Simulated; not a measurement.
Molecular dynamics on a 1×1×1 supercell (4 atoms) of KYSe2 (ordering on rocksalt), relaxed with r2SCAN. Forces come from PBE in a PAW code: a Nosé-Hoover thermostat at fixed volume, 300 K, steps of 1.5 fs. Spin polarisation is off, nuclei are classical, and the run is far too short for thermal averages. The structure comes from a prototype and may be hypothetical.

```yaml
crystal:
  lattice:
    - [2.100136836, 1.2125145676, 7.6103941326]
    - [-2.100136836, 1.2125145676, 7.6103941326]
    - [0.0, -2.4250291352, 7.6103941326]
  atoms:
    - { symbol: K, position: [1.0, 0.0, 0.0] }
    - { symbol: "Y", position: [0.5, 0.5, 0.5] }
    - { symbol: Se, position: [0.2354262156, 0.2354262156, 0.2354262156] }
    - { symbol: Se, position: [0.7645737844, 0.7645737844, 0.7645737844] }
kpoints:
  mp_grid: { grid: [4, 4, 4] }
hamiltonian:
  xc: pbe
scf:
  occupations: { method: fermi_dirac, width: 0.026 }
md:
  ensemble: nvt_nose_hoover
  temperature: 300
  timestep: 1.5
  n_steps: 30
  initial_velocities: maxwell_boltzmann
  seed: 6828
```

Run as `dft run input.yaml --threads 4 --pin off --max-ram 3686MiB --backend cpu --events-out ev --progress --plain --runs-dir out`. Wall time 57 s on 4 threads of Arm Neoverse V1, on a shared host, load about 0.7 per core; peak host memory 0.52 GiB.

```csv
step,t (fs),T (K),free energy F from step 0 (meV/atom),kinetic energy (meV/atom),largest force (eV/Å)
0,0,300,0.0,29.1,0.01
1,1.5,299,0.1,29.0,0.07
2,3,297,0.3,28.8,0.14
3,4.5,293,0.7,28.4,0.21
4,6,287,1.2,27.9,0.28
5,7.5,280,1.9,27.2,0.35
6,9,272,2.7,26.4,0.42
7,10.5,262,3.7,25.4,0.48
8,12,251,4.7,24.4,0.55
9,13.5,240,5.9,23.2,0.61
10,15,227,7.1,22.0,0.67
11,16.5,213,8.4,20.7,0.73
12,18,199,9.8,19.3,0.78
13,19.5,185,11.2,17.9,0.83
14,21,170,12.6,16.5,0.88
15,22.5,156,14.1,15.1,0.93
16,24,141,15.5,13.7,0.97
17,25.5,127,16.9,12.3,1.01
18,27,113,18.3,11.0,1.05
19,28.5,100,19.6,9.7,1.08
20,30,87,20.8,8.5,1.11
21,31.5,76,22.0,7.4,1.14
22,33,65,23.0,6.3,1.16
23,34.5,56,24.0,5.4,1.18
24,36,48,24.8,4.6,1.19
25,37.5,41,25.5,3.9,1.21
26,39,35,26.0,3.4,1.21
27,40.5,31,26.5,3.0,1.21
28,42,28,26.7,2.7,1.21
29,43.5,27,26.9,2.6,1.21
30,45,27,26.9,2.6,1.20
```

The temperature starts at 300 K, is lowest at step 29 (27 K, 43.5 fs) and ends at 27 K. The thermostat hasn't had time to restore it. The atoms start on their lattice sites with kinetic energy alone, so much of it first passes into potential energy. By the last step the atoms have moved 0.08 Å in the root mean square, the drift of the whole cell taken out, 0.10 Å at most.

Positions (Å) and forces (eV/Å) at step 30:
```
K    2.027   1.278   7.594     0.135  -0.106  -0.074
Y   -0.014  -0.021  11.329     0.146   0.084   1.188
Se   0.023  -0.013   5.471    -0.085   0.073  -0.846
Se   0.029   0.004  17.467    -0.196  -0.051  -0.268
```
